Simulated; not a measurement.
**Polymorphs of La4NbO3**

Method: DFT PBE, scalar-relativistic, plane waves, PAW. Settings: cutoff 420 eV, Γ-centred meshes spaced at most about 0.3 Å⁻¹, and about 0.25 Å⁻¹ or finer for metals (2π included), Gaussian smearing. Spin is collinear in cells that carry moments; the others ran without spin or lost their moments.

The zero of energy is the elements' standard structures at the same level (O₂ as a molecule); no fitted shifts are applied.

These are static total energies at zero pressure. The comparison covers the computed candidates alone. For metals, differences of a few meV/atom aren't resolved. In R-3m at 20.1 Å³/atom, Pmm2, R-3m at 22.4 Å³/atom an odd number of electrons in the primitive cell allows no gap without spin; a larger cell or a magnetic state could open one. A magnetic state wasn't ruled out in cells without spin, among them R-3m at 20.1 Å³/atom, Pmm2, R-3m at 22.4 Å³/atom. The magnetic state reached may not be the lowest.

Invented guesses were relaxed alike, and ends that match in structure, energy and magnetic state were merged. ΔE counts from the first row. Coordination counts O atoms around La and Nb (those within 1.25 times the shortest such distance or 1.15 times the sum of covalent radii, 1.27 where that leaves under three; a plus sign parts nearer from farther groups; the shortest distance is added where it exceeds 1.18 times the sum of covalent radii; a slash parts the counts of unlike sites). The ends were matched against large subsets of the Crystallography Open Database and the Materials Project, so a missing match doesn't prove that a structure is unreported.

| # | reached from | type and space group | atoms | Å³/atom | coordination | ΔE (meV/atom) | gap on mesh (eV) | moments | in databases |
| --- | --- | --- | --- | --- | --- | --- | --- | --- | --- |
| 1 | a cell proposed by chemical analogy | R-3m (No. 166) | 8 | 20.1 | La 3/6, Nb 6 from 4.7 Å | 0 | 0.00 | none | no match |
| 2 | a cell proposed by chemical analogy | P-3m1 (No. 164) | 8 | 22.6 | La 1/3+3, Nb 6+6 from 5.3 Å | 9 | 0.00 | parallel, 1.2 μB | no match |
| 3 | Cd4Te3Se type (Pmm2) | Pmm2 (No. 25) | 8 | 24.3 | La 2/3/4, Nb 10 from 4.1 Å | 118 | 0.00 | none | no match |
| 4 | KCd4P3 type (R-3m) | R-3m (No. 166) | 8 | 22.4 | La 3/1+3, Nb 6 from 4.3 Å | 125 | 0.00 | none | no match |
| 5 | In3GaN4 type (P3m1) | P3m1 (No. 156) | 8 | 25.2 | La 1 from 4.2 Å/3/4/5, Nb 3 from 4.3 Å | 134 | 0.00 | parallel, 0.9 μB | no match |

The lowest: Space group R-3m (No. 166), trigonal, a = 3.604 Å, c = 42.948 Å. Around La on its first site lie 6 O at 2.56–2.57 Å; around La on its second site lie 3 O at 2.60 Å and 3 Nb at 3.33 Å; Nb is surrounded by 6 La at 3.33 Å and 6 Nb at 3.60 Å; around O on a site of symmetry 3m lie 6 La at 2.56–2.60 Å; around O on a site of symmetry -3m lie 6 La at 2.57 Å. Its energy over the elements is −1.84 eV/atom. It lies below the elements, which doesn't yet make it stable against other compounds or structures. An observed structure of this formula, if there is one, may be missing.

```
La Nb O
1.0
     1.80200    1.04039   14.31586
    -1.80200    1.04039   14.31586
     0.00000   -2.08077   14.31586
La Nb O
4 1 3
Direct
  0.13147 0.13147 0.13147
  0.86853 0.86853 0.86853
  0.39396 0.39396 0.39396
  0.60604 0.60604 0.60604
  0.00000 0.00000 0.00000
  0.76352 0.76352 0.76352
  0.23648 0.23648 0.23648
  0.50000 0.50000 0.50000
```

The second: Space group P-3m1 (No. 164), trigonal, a = 3.789 Å, c = 14.519 Å. La on its first site has 3 O at 2.37 Å and 3 O at 2.68 Å; around La on its second site lie 1 O at 2.48 Å and 3 Nb at 3.19 Å; Nb is surrounded by 6 La at 3.19 Å and 6 Nb at 3.79 Å; O on a site of symmetry 3m has 4 La at 2.37–2.48 Å; 1 more site not described. Counting O atoms around La and Nb, the first has La 3/6, Nb 6 from 4.7 Å and the second has La 1/3+3, Nb 6+6 from 5.3 Å. Cells relaxed within their symmetry can be saddle points. Some candidate types were left out of the draw beforehand, so a known form may be missing.
